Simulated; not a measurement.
The computed numbers are results of PBEsol, scalar-relativistic (no spin polarisation) in a plane-wave PAW code at 420 eV, Γ-centred 8×8×6 mesh, 0.05 eV Gaussian smearing. The datasets are the program's generated set soft_2.

The calculation on XS, where X is one element, gave:

- Space group: P4_2/mmc (No. 131)
- Conventional cell: a = 4.277 Å, b = 4.277 Å, c = 6.758 Å, α = 90.00°, β = 90.00°, γ = 90.00°
- Volume: 30.91 Å³/atom
- Band gap: zero (metallic)
- Density of states at the Fermi level: about 1 states/(eV·atom)
- f electrons (orthogonalised atomic orbitals): X 0.61
- Formation energy from the elements (0 K, uncorrected): -1.12 eV/atom

Sites: X on 2c, S on 2e.

Question: Which element is X?
A. Ra
B. Th
C. Ac
D. Pa

Answer: B. X is Th, so the compound is ThS.

The start was a prototype's sites filled with these elements. The Crystallography Open Database lists the compound in space group Fm-3m (rock salt), so this is a trial structure.

Spin–orbit coupling, which matters for such heavy elements, is left out.

Wall time of the runs with 4 atoms in the input, where recorded: PBEsol fixed-volume relaxation (4 runs), 8.7 to 30 s each; PBEsol single point, 14 s. They ran on 4 threads (processor not recorded). This isn't a like-for-like benchmark. The program was a development build.
